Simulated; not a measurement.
**Dielectric response of ZnO (10-10) films**

How well do thin wurtzite ZnO (10-10) films screen a perpendicular field?

Method: plane-wave DFT, PBE, built-in PAW (set soft_1); PAW set soft_1, in the first sound run; inputs show where later runs differ.

This is a report of a sequence of runs, with most program output left out.

**1. Set-up**

The cell holds 12 atoms: 6 Zn and 6 O. Cell: a = 3.250 Å, b = 5.210 Å, c = 24.567 Å, α = 90.0°, β = 90.0°, γ = 90.0°. It derives from ZnO (wurtzite ZnO). Vacuum lies along c.

**2. Relaxation, 12 atoms, units 3**

The structure is relaxed first, because levels and dipoles at a surface follow the positions of the outer atoms.

Input file input.yaml:

```yaml
crystal:
  lattice:
    - [3.25, 0.0, 0.0]
    - [0.0, 5.21, 0.0]
    - [0.0, 0.0, 24.567359312]
  atoms:
    - { symbol: Zn, position: [0.0, 0.0, 0.3663397391] }
    - { symbol: O, position: [0.0, 0.382, 0.3663397391] }
    - { symbol: Zn, position: [0.5, 0.5, 0.404528385] }
    - { symbol: O, position: [0.5, 0.882, 0.404528385] }
    - { symbol: Zn, position: [0.5, 0.0, 0.480905677] }
    - { symbol: O, position: [0.5, 0.382, 0.480905677] }
    - { symbol: Zn, position: [0.0, 0.5, 0.519094323] }
    - { symbol: O, position: [0.0, 0.882, 0.519094323] }
    - { symbol: Zn, position: [0.0, 0.0, 0.595471615] }
    - { symbol: O, position: [0.0, 0.382, 0.595471615] }
    - { symbol: Zn, position: [0.5, 0.5, 0.6336602609] }
    - { symbol: O, position: [0.5, 0.882, 0.6336602609] }
kpoints:
  mp_grid: { grid: [8, 6, 1] }
hamiltonian:
  xc: pbe
  pseudopotentials: { kind: paw, paw: { folder: soft_1 } }
scf:
  occupations: { method: fixed }
  convergence: { dr2_threshold: 1.0e-09 }
efield:
  axis: 3
  dipole_correction: true
  ramp_position: 0.97
  ramp_width: 0.06
relax:
  f_tol: 0.003
  max_steps: 100
output:
  write_potential: true
  write_density: true
  volumetric_format: npy
```

The run is started by

```bash
$ dft run input.yaml --threads 4 --pin off --max-ram 8192MiB --backend cpu --events-out ev --progress --plain --runs-dir out
```

Wall time 2.4 min (4 threads of Intel Xeon Platinum 8259CL at 2.50GHz (Skylake/Cascade Lake), shared host); peak memory 1.2 GiB; 8.7 min of CPU time.

Relaxation path:

| step | energy less that of the first step (eV) | largest force component (eV/Å) |
| --- | --- | --- |
| 1 | 0.0000 | 1.3421 |
| 2 | -0.3720 | 0.8620 |
| 3 | -0.5914 | 0.4749 |
| 4 | -0.6301 | 0.0872 |
| 5 | -0.6345 | 0.0267 |
| 6 | -0.6350 | 0.0076 |
| 7 | -0.6350 | 0.0036 |
| 8 | -0.6350 | 0.0004 |

The run keeps the 2 symmetry operations that it works with, so distortions that break them were not tested.

The atoms that moved most (Å):

| atom | dx | dy | dz | length |
| --- | --- | --- | --- | --- |
| Zn11 | 0.000 | 0.161 | -0.287 | 0.330 |
| Zn1 | 0.000 | 0.161 | 0.287 | 0.330 |
| Zn3 | 0.000 | -0.029 | -0.199 | 0.201 |
| Zn9 | 0.000 | -0.029 | 0.199 | 0.201 |
| O12 | 0.000 | -0.010 | 0.109 | 0.110 |
| O2 | 0.000 | -0.010 | -0.109 | 0.110 |
| Zn7 | 0.000 | -0.036 | -0.094 | 0.101 |
| Zn5 | 0.000 | -0.036 | 0.094 | 0.101 |

Numbers from this step:

* gap on the k-mesh: 1.004 eV
* dipole along the normal: 6.27e-8 e·Å
* ionisation energy, upper face: 5.800 eV
* electron affinity, upper face: 4.796 eV

Running mean over 2.815 Å of the planar mean; the ramp of the sawtooth is left out. Table of electron's electrostatic potential energy less the highest filled level by z:

| z (Å) | electron's electrostatic potential energy less the highest filled level (eV) |
| --- | --- |
| 3.5 | 5.80 |
| 4.0 | 5.80 |
| 4.5 | 5.80 |
| 5.0 | 5.80 |
| 5.5 | 5.80 |
| 6.0 | 5.78 |
| 6.5 | 5.72 |
| 7.0 | 5.39 |
| 7.5 | 3.96 |
| 8.0 | 1.17 |
| 8.5 | -1.99 |
| 9.0 | -4.02 |
| 9.5 | -4.62 |
| 10.0 | -4.94 |
| 10.5 | -5.16 |
| 11.0 | -4.85 |
| 11.5 | -4.55 |
| 12.0 | -4.70 |
| 12.5 | -4.71 |
| 13.0 | -4.55 |
| 13.5 | -4.78 |
| 14.0 | -5.15 |
| 14.5 | -4.99 |
| 15.0 | -4.66 |
| 15.5 | -4.15 |
| 16.0 | -2.36 |
| 16.5 | 0.735 |
| 17.0 | 3.64 |
| 17.5 | 5.28 |
| 18.0 | 5.70 |
| 18.5 | 5.78 |
| 19.0 | 5.80 |
| 19.5 | 5.80 |
| 20.0 | 5.80 |
| 20.5 | 5.80 |
| 21.0 | 5.80 |
| 21.5 | 5.80 |

The relaxation took 8 steps and lowered the energy by 0.64 eV; the largest force on the free atoms ends at 3.5e-4 eV/Å.

The gap is 1.00 eV, with the valence edge 5.80 eV and the conduction edge 4.80 eV under the upper vacuum level.

**3. Single point on the relaxed film, 12 atoms, units 3**

The film was relaxed beforehand; a single point on the relaxed positions gives its levels and potential.

input.yaml, the sections that differ from step 2:

```yaml
crystal:
  lattice:
    - [3.25, 0.0, 0.0]
    - [0.0, 5.21, 0.0]
    - [0.0, 0.0, 24.567359312]
  atoms:
    - { symbol: Zn, position: [0.0, 0.03098728, 0.3780322013] }
    - { symbol: O, position: [0.0, 0.3800254223, 0.361885919] }
    - { symbol: Zn, position: [0.5, 0.4944784587, 0.3964241168] }
    - { symbol: O, position: [0.5, 0.8738124688, 0.4046044221] }
    - { symbol: Zn, position: [0.5, -0.0069576387, 0.4847475169] }
    - { symbol: O, position: [0.5, 0.3736540043, 0.4779567757] }
    - { symbol: Zn, position: [0.0, 0.4930423609, 0.5152524831] }
    - { symbol: O, position: [0.0, 0.8736540044, 0.522043224] }
    - { symbol: Zn, position: [0.0, -0.0055215395, 0.6035758832] }
    - { symbol: O, position: [0.0, 0.3738124705, 0.5953955779] }
    - { symbol: Zn, position: [0.5, 0.530987283, 0.6219677988] }
    - { symbol: O, position: [0.5, 0.8800254252, 0.6381140811] }
output:
  eigenvalues: true
  write_potential: true
  write_density: true
  volumetric_format: npy
# kpoints, hamiltonian, scf, efield: as in step 2
# relax: removed
```

Elapsed: 29 s, on 4 threads; peak memory 1.2 GiB; 1.8 min of CPU time.

Numbers from this step:

```
dipole along the normal : 1.03e-7 e·Å
```

Running mean over 2.815 Å of the planar mean; the ramp of the sawtooth is left out. Table of electron's electrostatic potential energy less the highest filled level by z:

(Unchanged from step 2.)

The gap is 1.00 eV, with the valence edge 5.80 eV and the conduction edge 4.80 eV under the upper vacuum level.

**4. Atoms held, 12 atoms, units 3, field 0.1 V/Å**

A sawtooth potential applies the field, turning back in the middle of the vacuum. With the dipole correction the typed value is the field outside the slab. The induced dipole is small, so the SCF threshold is tight.

Edit input.yaml of step 3 so:

```diff
@@ -25,3 +25,3 @@
   occupations: { method: fixed }
-  convergence: { dr2_threshold: 1.0e-09 }
+  convergence: { dr2_threshold: 1.0e-10 }
 efield:
@@ -29,6 +29,6 @@
   dipole_correction: true
-  ramp_position: 0.97
-  ramp_width: 0.06
+  ramp_position: 0.9443
+  ramp_width: 0.1113
+  amplitude: 0.1
 output:
-  eigenvalues: true
   write_potential: true
```

It took 31 s on 4 threads; peak memory 1.2 GiB.

Numbers from this step:

```yaml
gap_on_the_k_mesh: 0.9809 eV
dipole_along_the_normal: 0.06518 e·Å
```

The dipole is 0.0652 e·Å, and the gap on the mesh 0.981 eV.

**5. Single point, 12 atoms, units 3, field -0.1 V/Å**

Edit input.yaml of step 4 so:

```diff
@@ -31,3 +31,3 @@
   ramp_width: 0.1113
-  amplitude: 0.1
+  amplitude: -0.1
 output:
```

The job ended after 32 s (4 threads; peak memory 1.2 GiB; 2 min of CPU time).

The dipole is -0.0652 e·Å, and the gap on the mesh 0.981 eV.

**6. Response with the atoms held, 12 atoms, units 3**

This step: plane-wave DFT, PBE, built-in PAW (set soft_1); response to a field along the normal, atoms held; PAW set soft_1.

The two fields give this film's response with the atoms held: the electronic part.

Numbers from this step:

- equivalent conductor thickness p/(ε₀AE): 6.966 Å
- distance between the outer atoms: 6.786 Å
- thickness: 8.444 Å

Local field over the applied field, running mean. From the potentials at -0.1 and 0.1 V/Å; running mean over 2.815 Å, taken twice. The local field over applied field by z:

| z (Å) | local field over applied field |
| --- | --- |
| 4.0 | 0.983 |
| 4.5 | 0.997 |
| 5.0 | 0.992 |
| 5.5 | 0.979 |
| 6.0 | 0.949 |
| 6.5 | 0.896 |
| 7.0 | 0.815 |
| 7.5 | 0.711 |
| 8.0 | 0.591 |
| 8.5 | 0.471 |
| 9.0 | 0.366 |
| 9.5 | 0.287 |
| 10.0 | 0.236 |
| 10.5 | 0.208 |
| 11.0 | 0.198 |
| 11.5 | 0.196 |
| 12.0 | 0.197 |
| 12.5 | 0.197 |
| 13.0 | 0.196 |
| 13.5 | 0.197 |
| 14.0 | 0.206 |
| 14.5 | 0.231 |
| 15.0 | 0.278 |
| 15.5 | 0.354 |
| 16.0 | 0.456 |
| 16.5 | 0.575 |
| 17.0 | 0.695 |
| 17.5 | 0.802 |
| 18.0 | 0.887 |
| 18.5 | 0.943 |
| 19.0 | 0.976 |
| 19.5 | 0.991 |
| 20.0 | 0.997 |
| 20.5 | 0.991 |

Electrons, planar mean, per unit field. Table of induced electron density by z:

| z (Å) | induced electron density (e/Å³ per V/Å) |
| --- | --- |
| 4.0 | 6.9e-7 |
| 4.5 | 2.3e-6 |
| 5.0 | 7.5e-6 |
| 5.5 | 2.4e-5 |
| 6.0 | 7.3e-5 |
| 6.5 | 2.2e-4 |
| 7.0 | 5.9e-4 |
| 7.5 | 0.00147 |
| 8.0 | 0.00296 |
| 8.5 | 0.00297 |
| 9.0 | 0.00203 |
| 9.5 | -3.2e-4 |
| 10.0 | -0.00118 |
| 10.5 | -0.00101 |
| 11.0 | 5.4e-4 |
| 11.5 | 6.5e-4 |
| 12.0 | 0.00135 |
| 12.5 | -0.00110 |
| 13.0 | -6.5e-4 |
| 13.5 | -7.3e-4 |
| 14.0 | 8.7e-4 |
| 14.5 | 0.00105 |
| 15.0 | 7.4e-4 |
| 15.5 | -0.00204 |
| 16.0 | -0.00264 |
| 16.5 | -0.00315 |
| 17.0 | -0.00165 |
| 17.5 | -6.7e-4 |
| 18.0 | -2.5e-4 |
| 18.5 | -8.6e-5 |
| 19.0 | -2.8e-5 |
| 19.5 | -8.8e-6 |
| 20.0 | -2.7e-6 |
| 20.5 | -8.1e-7 |

By hand: between -0.1 and 0.1 V/Å the dipole changes by 0.1304 e·Å, a slope of 0.6518 e·Å²/V. A perfect conductor of thickness t has p = ε₀AEt, so t = 180.95 × 0.6518 / 16.933 = 6.97 Å (e/ε₀ = 180.95 V·Å, A in Å²).

The induced dipole is that of a conductor 6.97 Å thick.

**7. Relaxing in the field, 12 atoms, field 0.05 V/Å**

This step: plane-wave DFT, PBE, built-in PAW (set soft_1); PAW set soft_1.

Now the atoms may follow the field. A weak field makes forces of meV/Å to tens of meV/Å, so the force tolerance is set well below the usual one.

Edit input.yaml of step 5 so:

```diff
@@ -29,5 +29,8 @@
   dipole_correction: true
-  ramp_position: 0.9443
-  ramp_width: 0.1113
-  amplitude: -0.1
+  ramp_position: 0.97
+  ramp_width: 0.06
+  amplitude: 0.05
+relax:
+  f_tol: 0.0006
+  max_steps: 70
 output:
```

Elapsed: 76 s, on 4 threads; peak memory 1.1 GiB; 4.8 min of CPU time.

Hardly anything moved in the relaxation; the energy changed by under 0.2 meV an atom.

Numbers from this step:

* gap on the k-mesh: 1.003 eV
* dipole along the normal: 0.03824 e·Å

The relaxation took 4 steps and lowered the energy by 1.4e-4 eV; the largest force on the free atoms ends at 3.4e-4 eV/Å.

The dipole is 0.0382 e·Å, and the gap on the mesh 1.003 eV.

**8. Field on, atoms free, 12 atoms, field -0.05 V/Å**

The opposite sign, again from the field-free geometry; the difference of the two cancels what relaxes without a field.

Edit input.yaml of step 7 so:

```diff
@@ -31,3 +31,3 @@
   ramp_width: 0.06
-  amplitude: 0.05
+  amplitude: -0.05
 relax:
```

It took 74 s on 4 threads; peak memory 1.1 GiB; 4.7 min of CPU time.

No atom moved by 0.005 Å in the relaxation.

The relaxation took 4 steps and lowered the energy by 1.4e-4 eV; the largest force on the free atoms ends at 3.4e-4 eV/Å.

The dipole is -0.0382 e·Å, and the gap on the mesh 1.003 eV.

**9. Response with the atoms relaxed, 12 atoms, units 3**

This step: plane-wave DFT, PBE, built-in PAW (set soft_1); response to a field along the normal, atoms relaxed; PAW set soft_1.

The two relaxed runs give the static response.

Numbers from this step:

```yaml
equivalent_conductor_thickness_p_eps_0ae: 8.173 Å
```

Local field over the applied field, running mean. From the potentials at -0.05 and 0.05 V/Å; running mean over 2.815 Å, taken twice. The local field over applied field by z:

| z (Å) | local field over applied field |
| --- | --- |
| 4 | 0.999 |
| 5 | 0.992 |
| 6 | 0.949 |
| 7 | 0.801 |
| 8 | 0.499 |
| 9 | 0.208 |
| 10 | 0.0828 |
| 11 | 0.0786 |
| 12 | 0.119 |
| 13 | 0.0857 |
| 14 | 0.0831 |
| 15 | 0.0849 |
| 16 | 0.345 |
| 17 | 0.628 |
| 18 | 0.903 |
| 19 | 0.971 |
| 20 | 0.997 |

The induced dipole is that of a conductor 8.17 Å thick.

**10. Relaxation, 16 atoms, units 4**

This step: plane-wave DFT, PBE, built-in PAW (set soft_1); PAW set soft_1.

System of this step: ZnO (10-10), 4 units. The cell holds 16 atoms: 8 Zn and 8 O. Cell: a = 3.250 Å, b = 5.210 Å, c = 27.382 Å, α = 90.0°, β = 90.0°, γ = 90.0°. It derives from ZnO (wurtzite ZnO). Vacuum lies along c.

The next thickness, treated alike, so that differences show the interior and the faces cancel.

Input file input.yaml:

```yaml
crystal:
  lattice:
    - [3.25, 0.0, 0.0]
    - [0.0, 5.21, 0.0]
    - [0.0, 0.0, 27.3819418743]
  atoms:
    - { symbol: Zn, position: [0.0, 0.0, 0.3286837742] }
    - { symbol: O, position: [0.0, 0.382, 0.3286837742] }
    - { symbol: Zn, position: [0.5, 0.5, 0.3629470194] }
    - { symbol: O, position: [0.5, 0.882, 0.3629470194] }
    - { symbol: Zn, position: [0.5, 0.0, 0.4314735097] }
    - { symbol: O, position: [0.5, 0.382, 0.4314735097] }
    - { symbol: Zn, position: [0.0, 0.5, 0.4657367548] }
    - { symbol: O, position: [0.0, 0.882, 0.4657367548] }
    - { symbol: Zn, position: [0.0, 0.0, 0.5342632452] }
    - { symbol: O, position: [0.0, 0.382, 0.5342632452] }
    - { symbol: Zn, position: [0.5, 0.5, 0.5685264903] }
    - { symbol: O, position: [0.5, 0.882, 0.5685264903] }
    - { symbol: Zn, position: [0.5, 0.0, 0.6370529806] }
    - { symbol: O, position: [0.5, 0.382, 0.6370529806] }
    - { symbol: Zn, position: [0.0, 0.5, 0.6713162258] }
    - { symbol: O, position: [0.0, 0.882, 0.6713162258] }
kpoints:
  mp_grid: { grid: [8, 6, 1] }
hamiltonian:
  xc: pbe
  pseudopotentials: { kind: paw, paw: { folder: soft_1 } }
scf:
  occupations: { method: fixed }
  convergence: { dr2_threshold: 1.0e-09 }
efield:
  axis: 3
  dipole_correction: true
  ramp_position: 0.97
  ramp_width: 0.06
relax:
  f_tol: 0.003
  max_steps: 100
output:
  write_potential: true
  write_density: true
  volumetric_format: npy
```

It took 3.7 min on 4 threads; peak memory 1.5 GiB; 14 min of CPU time.

Step by step:

| step | energy less that of the first step (eV) | largest force component (eV/Å) |
| --- | --- | --- |
| 1 | 0.0000 | 1.3606 |
| 2 | -0.3848 | 0.8710 |
| 3 | -0.6005 | 0.4455 |
| 4 | -0.5890 | 0.4223 |
| 5 | -0.6339 | 0.0643 |
| 6 | -0.6352 | 0.0186 |
| 7 | -0.6353 | 0.0030 |
| 8 | -0.6353 | 0.0044 |
| 9 | -0.6353 | 0.0002 |

Relaxation steps 4, 8 were tried and not accepted.

The run keeps the 2 symmetry operations that it works with, so distortions that break them were not tested.

The atoms that moved most (Å):

| atom | dx | dy | dz | length |
| --- | --- | --- | --- | --- |
| Zn1 | 0.000 | 0.172 | 0.236 | 0.292 |
| Zn15 | 0.000 | 0.172 | -0.236 | 0.292 |
| Zn3 | 0.000 | -0.024 | -0.205 | 0.207 |
| Zn13 | 0.000 | -0.024 | 0.205 | 0.207 |
| O2 | 0.000 | 0.006 | -0.131 | 0.132 |
| O16 | 0.000 | 0.006 | 0.131 | 0.132 |
| O6 | 0.000 | -0.025 | -0.088 | 0.092 |
| O12 | 0.000 | -0.025 | 0.088 | 0.092 |

The relaxation took 9 steps and lowered the energy by 0.64 eV; the largest force on the free atoms ends at 2.2e-4 eV/Å.

The gap is 0.89 eV, with the valence edge 5.79 eV and the conduction edge 4.90 eV under the upper vacuum level.

**11. The relaxed film, single point, 16 atoms, units 4**

Input file input.yaml:

```yaml
crystal:
  lattice:
    - [3.25, 0.0, 0.0]
    - [0.0, 5.21, 0.0]
    - [0.0, 0.0, 27.3819418743]
  atoms:
    - { symbol: Zn, position: [0.0, 0.0331033553, 0.3373087871] }
    - { symbol: O, position: [0.0, 0.383139279, 0.3238825118] }
    - { symbol: Zn, position: [0.5, 0.4953898322, 0.355447717] }
    - { symbol: O, position: [0.5, 0.8761327792, 0.3613822954] }
    - { symbol: Zn, position: [0.5, -0.0032807228, 0.4326260761] }
    - { symbol: O, position: [0.5, 0.3771079049, 0.4282461086] }
    - { symbol: Zn, position: [0.0, 0.4912021804, 0.4633407672] }
    - { symbol: O, position: [0.0, 0.8752053909, 0.4665300068] }
    - { symbol: Zn, position: [0.0, -0.0087978178, 0.5366592335] }
    - { symbol: O, position: [0.0, 0.3752053923, 0.5334699937] }
    - { symbol: Zn, position: [0.5, 0.4967192789, 0.5673739246] }
    - { symbol: O, position: [0.5, 0.877107906, 0.5717538911] }
    - { symbol: Zn, position: [0.5, -0.0046101673, 0.6445522829] }
    - { symbol: O, position: [0.5, 0.3761327785, 0.6386177045] }
    - { symbol: Zn, position: [0.0, 0.5331033532, 0.6626912129] }
    - { symbol: O, position: [0.0, 0.8831392771, 0.6761174869] }
kpoints:
  mp_grid: { grid: [8, 6, 1] }
hamiltonian:
  xc: pbe
  pseudopotentials: { kind: paw, paw: { folder: soft_1 } }
scf:
  occupations: { method: fixed }
  convergence: { dr2_threshold: 1.0e-09 }
efield:
  axis: 3
  dipole_correction: true
  ramp_position: 0.97
  ramp_width: 0.06
output:
  eigenvalues: true
  write_potential: true
  write_density: true
  volumetric_format: npy
  elf: true
```

The job ended after 49 s (4 threads; peak memory 1.7 GiB).

The gap is 0.89 eV, with the valence edge 5.79 eV and the conduction edge 4.90 eV under the upper vacuum level.

**12. Single point, 16 atoms, units 4, field 0.1 V/Å**

Edit input.yaml of step 11 so:

```diff
@@ -29,3 +29,3 @@
   occupations: { method: fixed }
-  convergence: { dr2_threshold: 1.0e-09 }
+  convergence: { dr2_threshold: 1.0e-10 }
 efield:
@@ -33,6 +33,6 @@
   dipole_correction: true
-  ramp_position: 0.97
-  ramp_width: 0.06
+  ramp_position: 0.9519
+  ramp_width: 0.0961
+  amplitude: 0.1
 output:
-  eigenvalues: true
   write_potential: true
@@ -40,2 +40 @@
   volumetric_format: npy
-  elf: true
```

Run time: 49 s. Hardware: 4 threads; peak memory 1.6 GiB.

The dipole is 0.0870 e·Å, and the gap on the mesh 0.825 eV.

**13. Single point, 16 atoms, units 4, field -0.1 V/Å**

Edit input.yaml of step 12 so:

```diff
@@ -35,3 +35,3 @@
   ramp_width: 0.0961
-  amplitude: 0.1
+  amplitude: -0.1
 output:
```

Elapsed: 47 s, on 4 threads; peak memory 1.6 GiB.

The dipole is -0.0870 e·Å, and the gap on the mesh 0.825 eV.

**14. Response with the atoms held, 16 atoms, units 4**

This step: plane-wave DFT, PBE, built-in PAW (set soft_1); response to a field along the normal, atoms held; PAW set soft_1.

Local field over the applied field, running mean. From the potentials at -0.1 and 0.1 V/Å; running mean over 2.815 Å, taken twice. The local field over applied field by z:

| z (Å) | local field over applied field |
| --- | --- |
| 4.0 | 0.988 |
| 4.5 | 0.997 |
| 5.0 | 0.991 |
| 5.5 | 0.977 |
| 6.0 | 0.946 |
| 6.5 | 0.890 |
| 7.0 | 0.808 |
| 7.5 | 0.702 |
| 8.0 | 0.582 |
| 8.5 | 0.462 |
| 9.0 | 0.358 |
| 9.5 | 0.281 |
| 10.0 | 0.232 |
| 10.5 | 0.206 |
| 11.0 | 0.197 |
| 11.5 | 0.195 |
| 12.0 | 0.196 |
| 12.5 | 0.197 |
| 13.0 | 0.196 |
| 13.5 | 0.196 |
| 14.0 | 0.196 |
| 14.5 | 0.197 |
| 15.0 | 0.197 |
| 15.5 | 0.196 |
| 16.0 | 0.195 |
| 16.5 | 0.198 |
| 17.0 | 0.211 |
| 17.5 | 0.241 |
| 18.0 | 0.297 |
| 18.5 | 0.381 |
| 19.0 | 0.489 |
| 19.5 | 0.611 |
| 20.0 | 0.729 |
| 20.5 | 0.830 |
| 21.0 | 0.906 |
| 21.5 | 0.955 |
| 22.0 | 0.982 |
| 22.5 | 0.993 |
| 23.0 | 0.998 |

The induced dipole is that of a conductor 9.30 Å thick.

(Continued in part 2 of 3.)

[Logs are printed without paths, hosts, clocks, repeated set-up lines and the standing remarks that a program may print on its own settings, such as how far it seeks lower states.]

[Hosts, paths, dates, database ids (printed as entryN), source tags and the programs' standing remarks are cut or masked in the printed files.]

[Maps of the electrostatic potential energy from the program leave out the sawtooth potential of an applied field or a dipole correction, so their vacuum need not be flat; planar profiles and work functions include it.]
